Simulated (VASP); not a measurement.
Input of a VASP 6.6.1 run:

Contents of INCAR:

```
SYSTEM = GeS2
PREC = Accurate
ENCUT = 520
EDIFF = 1E-6
ISMEAR = 0
SIGMA = 0.05
LREAL = .FALSE.
LASPH = .TRUE.
NELM = 100
ALGO = Fast
ISIF = 2
LWAVE = .FALSE.
LCHARG = .FALSE.
GGA = PE
NBANDS = 20
```

File KPOINTS:

```
regular mesh
0
G
  6 6 6
  0 0 0
```

The input POSCAR:

```
GeS2
1.0
    1.7057369732      0.9848077007      5.9815865681
   -1.7057369732      0.9848077007      5.9815865681
    0.0000000000     -1.9696154013      5.9815865681
Ge S
1 2
Direct
    0.0000000000      0.0000000000      0.0000000000
    0.2565018304      0.2565018304      0.2565018304
    0.7434981696      0.7434981696      0.7434981696
```

Potentials or basis: VASP PAW PBE potentials, release 64 (Ge_d, S).

Run with:

```console
$ cat potpaw_PBE.64/Ge_d/POTCAR potpaw_PBE.64/S/POTCAR > POTCAR
$ mpirun -np 1 vasp_std > vasp.out
```

(1) Estimate the pressure.

(2) Predict the band gap on the k mesh.

Answers

(1) 3.1 GPa.

(2) 0.43 eV, indirect (least direct gap 0.83 eV).

The PBE single point behind this (3 atoms in its input) took 91 s (wall time) on one MPI rank of Intel Xeon Platinum 8259CL (Skylake/Cascade Lake). The host was shared with other jobs.
